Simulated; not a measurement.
## LaHg in the NaTl-type structure

The computed numbers are results of PBEsol, scalar-relativistic (no spin polarisation) in a plane-wave PAW code at 420 eV, 8×8×8 k-mesh, Gaussian smearing of 0.05 eV; PAW files: the program's generated set soft_2.

```
CELL_PARAMETERS angstrom
0.00000 3.72673 3.72673
3.72673 0.00000 3.72673
3.72673 3.72673 0.00000
ATOMIC_POSITIONS crystal
La 0.75000 0.75000 0.75000
La 0.50000 0.50000 0.50000
Hg 0.00000 0.00000 0.00000
Hg 0.25000 0.25000 0.25000
```

The start was a prototype's sites filled with these elements. The Crystallography Open Database lists the compound in space group Pm-3m, so this is a trial structure.

Path: Γ–X–U | K–Γ–L–W–X, with Γ = (0.000, 0.000, 0.000), X = (0.500, 0.000, 0.500), U = (0.625, 0.250, 0.625), K = (0.375, 0.375, 0.750), L = (0.500, 0.500, 0.500), W = (0.500, 0.250, 0.750) in reciprocal vectors of the calculation's cell.

Levels between -4 and 4 eV from the Fermi level at the path's named points:
| point | below E_F (eV) | above E_F (eV) |
| --- | --- | --- |
| Γ | -1.11 -1.11 -1.11 -1.10 -0.14 -0.14 | 1.07 1.07 1.07 1.12 1.32 1.32 1.32 1.52 1.52 1.52 1.98 1.98 1.98 2.08 2.08 2.08 2.44 |
| X | -1.16 -1.16 | 0.18 0.18 0.69 0.69 1.25 1.25 1.29 1.29 1.40 1.40 1.66 1.66 1.88 1.88 1.92 1.92 2.17 2.17 2.81 2.81 3.23 3.23 |
| U and K | -1.84 -1.43 | 0.26 0.38 0.61 0.75 0.78 1.03 1.23 1.40 1.55 1.67 1.72 1.77 1.79 1.86 1.90 2.02 2.24 2.44 2.61 2.82 3.56 3.65 3.97 |
| L | -2.03 -2.03 -0.39 -0.39 | 0.29 0.33 1.31 1.36 1.49 1.49 1.59 1.59 1.79 1.79 1.84 1.84 1.96 2.05 2.06 2.27 3.40 3.40 3.98 3.98 |
| W | -1.44 -1.44 | 0.21 0.21 0.48 0.48 1.06 1.06 1.23 1.23 1.66 1.66 1.74 1.74 1.79 1.79 1.99 1.99 2.26 2.26 3.06 3.06 3.53 3.53 3.88 3.88 |

Task: By these bands, is it a metal or an insulator, and if it has a gap, where are the band edges on this path?

Result: A metal: bands cross the Fermi level.

Spin–orbit coupling, which matters for such heavy elements, is left out.

Run time: the PBEsol single point behind this (4 atoms in its input) took 18 s on 4 threads of Arm Neoverse N1, with a peak memory of 0.62 GiB. Command: `dft run input.yaml --threads 4 --pin off --max-ram 4096MiB --backend cpu --events-out ev --progress --plain --runs-dir out`. The host was shared, and the program was a development build.
